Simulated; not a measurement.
**Al₃GaAs₄ and its competing phases**

The calculation used DFT PBE, scalar-relativistic, plane waves, PAW. Settings: cutoff 420 eV, Γ-centred meshes spaced at most about 0.3 Å⁻¹ (2π included), Gaussian smearing. No spin polarisation.

The zero of energy is the elements' standard structures at the same level; no fitted shifts are applied.

Temperature and zero-point effects are left out. The reference form of As is held partly by dispersion forces, which this level lacks.

The competitors are the elements and 5 reference phases of this chemical system (from databases or known types: Al3Ga, AlAs, AlGaAs2, Ga3As, GaAs), relaxed at the same level; other known phases may be missing.

The candidate was reached from: Al and Ga ordered on zinc blende sites.

```xyz
8
Lattice="-2.8664 2.8664 5.7332 2.8664 -2.8664 5.7332 2.8664 2.8664 -5.7332" Properties=species:S:1:pos:R:3 pbc="T T T"
Al    0.0000    0.0000    0.0000
Al    2.8664    0.0000    2.8666
Al    0.0000    2.8664    2.8666
Ga    0.0000    0.0000    5.7332
As    1.4289    1.4289   -1.4383
As    1.4375   -1.4375    7.1715
As    1.4375    1.4375    4.2949
As   -1.4375    1.4375    7.1715
```

Problem. Where does it stand against these competitors?

Solution. Too close to call. Its formation energy is -0.451 eV/atom. The lowest competing mixture at this composition is this:

| phase | space group | source | share of atoms | ΔE_f (eV/atom) |
| --- | --- | --- | --- | --- |
| AlAs | F-43m (No. 216) | COD | 0.7500 | -0.487 |
| GaAs | F-43m (No. 216) | COD | 0.2500 | -0.352 |

The mixture lies at -0.453 eV/atom, and the candidate lies level with it within the noise. The candidate matches no cell in the subsets of the Crystallography Open Database and the Materials Project at hand.
